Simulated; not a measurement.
**Charge transition levels of Au started on a Ge site in diamond Ge**

Supercell of 64 atoms (a = 11.351 Å, b = 11.351 Å, c = 11.351 Å, α = 90.00°, β = 90.00°, γ = 90.00°), the single k point (¼, ¼, ¼), the program with PAW and plane waves. Each charge state was relaxed with PBEsol; other functionals are single points on PBEsol atoms; where several starts ran, each row takes the lowest. The valence top and gap of the host come from its small cell on a dense mesh, lined up by the mean potential. Energies hold the monopole and alignment terms (assumed dielectric constant 16.0) and put the Fermi level at the host's valence top.

PBEsol (host gap 0.00 eV):

```
charge  energy less that of q = 0 (eV)  moment (μB)  nearest atoms to the placed atom or the middle of the vacant sites (Å)
    0*                           0.000          1.0                                      Ge 2.42, Ge 2.45, Ge 2.46, Ge 2.48
   −1*                           0.240          2.0                                      Ge 2.41, Ge 2.45, Ge 2.45, Ge 2.45
   −2*                           0.718          0.9                                      Ge 2.41, Ge 2.41, Ge 2.42, Ge 2.46
```

Question: Where do the PBEsol transition levels lie? A level (q/q′) is [E(q′) − E(q)]/(q − q′).

Answer: Among the charges computed, from the valence top: (0/−1) at 0.24 eV (with a starred state), above the gap; (−1/−2) at 0.48 eV (with a starred state), above the gap.

r²SCAN (host gap 0.35 eV):

| charge | energy less that of q = 0 (eV) | moment (μB) | nearest atoms to the placed atom or the middle of the vacant sites (Å) |
| --- | --- | --- | --- |
| 0 | 0.000 | 1.0 | Ge 2.42, Ge 2.45, Ge 2.46, Ge 2.48 |
| −2 | 0.891 | 1.0 | Ge 2.41, Ge 2.41, Ge 2.42, Ge 2.46 |

Question: Where do the r²SCAN transition levels lie? A level (q/q′) is [E(q′) − E(q)]/(q − q′).

Answer: Among the charges computed, from the valence top: (0/−2) at 0.45 eV, above the gap, across charges that are missing here (it is a level only if those are never the lowest).

* the charge sits partly or wholly in a band of the host, so levels with this state aren't levels of the defect.

A level within a few tenths of an eV of an edge may be shallow, or near the edge only because that functional's gap is too small. A cell of this size at one k point can't place a shallow carrier.

A level outside the gap means that one of its two charge states isn't stable for a Fermi level in the gap, in this cell.

Gold brings one valence s electron to a site where germanium supplies four, so neutral substitutional Au leaves three holes in t₂-like orbitals built largely from the neighbouring Ge dangling bonds, while its filled 5d shell lies deeper. This is why it can act as a multiple acceptor. The r²SCAN moments fit this picture: 1.0 μB for the neutral centre suggests a low-spin arrangement of the three holes, and the same value for −2 fits the single hole that remains. The uneven Ge distances in the neutral state are probably a Jahn–Teller response to the partly filled shell.

Experimentally, Au in Ge is a deep acceptor with several levels inside the gap, whereas here no acceptor transition falls there. The likely cause is a conduction edge that lies too low in both functionals, so the results don't argue against the known deep levels. The donor state and the third acceptor step remain untested, since neither the +1 nor the −3 charge was computed.

Run times: 10 of the runs behind this took 1.3 to 22 s of wall time each (median 4.6 s), on 2 to 11 threads of AMD EPYC 7R13 or Arm Neoverse V2 (where recorded), plus one NVIDIA GB200 or GB300 or H100 GPU for 7 of the runs. Among them: PBEsol single point (2 runs), 1.6 to 1.9 s each on 7 to 8 threads, plus one NVIDIA GB300 GPU for one of the runs; r2SCAN single point (5 runs), 1.3 to 11 s each on 2 to 11 threads, plus one NVIDIA GB300 or H100 GPU for 3 of the runs; PBEsol relaxation (2 runs, 64 atoms), 5.9 to 22 s each on one NVIDIA GB200 or H100 GPU, with 8 to 11 threads. Launch command of the longest: `dft run in.yaml --threads 11 --pin off --max-ram 161500MiB --runs-dir r --events-out ev --progress --plain --backend cuda --devices 0, --max-vram 75GiB`. This isn't a like-for-like benchmark. Some machines were shared, and the program was a development build.
